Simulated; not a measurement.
Si, before and after

A trial structure of Si was built thus: 4-connected net of one element (P6_3/mmc, No. 194). Its size is a rough estimate.

start:

Space group P6_3/mmc (No. 194). a = 3.625 Å, b = 3.625 Å, c = 17.766 Å, α = 90.00°, β = 90.00°, γ = 120.00°
| atom | site | symmetry | x | y | z |
| --- | --- | --- | --- | --- | --- |
| Si | 4e | 3m. | 0.0000 | 0.0000 | 0.8125 |
| Si | 4f | 3m. | 0.3333 | 0.6667 | 0.9792 |
| Si | 4f | 3m. | 0.3333 | 0.6667 | 0.6458 |

Computed with DFT PBE, scalar-relativistic, plane waves, PAW. Cutoff 420 eV, Gaussian smearing, Γ-centred meshes. Cell and atoms relax first on a coarse mesh and then on a converged one. In between, the cell is made exact in the group found at 0.06 Å. The steps can't lower the symmetry of their start. No spin polarisation.

end:

Space group P6_3/mmc (No. 194). a = 3.862 Å, b = 3.862 Å, c = 18.989 Å, α = 90.00°, β = 90.00°, γ = 120.00°
| atom | site | symmetry | x | y | z |
| --- | --- | --- | --- | --- | --- |
| Si | 4e | 3m. | 0.0000 | 0.0000 | 0.8128 |
| Si | 4f | 3m. | 0.3333 | 0.6667 | 0.9792 |
| Si | 4f | 3m. | 0.3333 | 0.6667 | 0.6454 |

The symmetry stays P6_3/mmc (No. 194). The volume per atom grows by 21.3 %, from 16.8 to 20.4 Å³. The shortest distance goes from 2.22 Å (Si–Si) to 2.37 Å (Si–Si). The energy falls by about 0.25 eV/atom (the start's value is from the coarse mesh).

For Si, the volume per atom is 20.44 Å³ and the density is 2.28 g/cm³. The energy over the standard state is +0.001 eV/atom. The gap on the 12×12×2 mesh of the 12-atom cell is 0.60 eV.

Energies count from the standard state of Si at the same level. It is level with the standard state within the noise.

The last run used Gaussian smearing of 0.02 eV. Kohn–Sham gaps at this level usually fall short of measured ones. A later test with randomly moved atoms came back to the same energy, though modes that don't fit the test's cell weren't probed. In all, the 3 runs took 110 s on 1 thread of Arm Neoverse V1, with other jobs on the host.
